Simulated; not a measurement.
Level of theory: DFT PBE, scalar-relativistic, plane waves, PAW. All cells share a 420 eV cutoff and Γ-centred k meshes spaced at most about 0.3 Å⁻¹ (about 0.25 or finer for metals, 2π included). No spin polarisation.

Temperature and zero-point effects are left out.

Two forms of InSb₃ were relaxed alike.

A. Space group P4/mmm (No. 123), tetragonal, a = 3.114 Å, c = 12.012 Å. In is surrounded by 2 Sb at 3.04 Å and 4 In at 3.11 Å; Sb on a site of symmetry 4/mmm is surrounded by 4 Sb at 3.11 Å and 8 Sb at 3.69 Å; Sb on a site of symmetry 4mm is surrounded by 1 In at 3.04 Å, 4 Sb at 3.11 Å and 4 Sb at 3.69 Å.

B. Space group Pm-3m (No. 221), cubic, a = 4.814 Å. Around In lie 12 Sb at 3.40 Å; Sb is surrounded by 4 In at 3.40 Å and 8 Sb at 3.40 Å.

**Question.** Which is lower in energy, and by how much?

**Answer.** B is lower, by 21 meV/atom. A has space group P4/mmm (No. 123), 29.1 Å³/atom and no gap on its mesh; B has the Cu3Au (L1_2) type, space group Pm-3m (No. 221), 27.9 Å³/atom and no gap. Counting Sb atoms around In (those within 1.25 times the shortest such distance or 1.15 times the sum of covalent radii, 1.27 where that leaves under three; the shortest distance is added where it exceeds 1.18 times the sum of covalent radii), A has In 2 and B has In 12 from 3.4 Å. Even the lower one lies +0.18 eV/atom against the reference forms of the elements (uncorrected), so neither is stable at this level. Origin: A, invented; B, reached from a Materials Project cell, among other starts. The lowest form computed isn't among them: it has the Ni3Sn (D0_19) type, space group P6_3/mmc (No. 194), 28.7 Å³/atom and lies 13 meV/atom below the best shown.

For metals, differences of a few meV/atom aren't resolved. No dispersion correction is applied, so the spacing and binding between layers, chains or molecules are poorly described (P4/mmm), and this can change margins and order among such cells. Spin–orbit coupling, which can matter for Sb, is left out. Cells relaxed within their symmetry can be saddle points. Some structure types and database cells were kept out of the candidates from the start, so a known form may be missing.
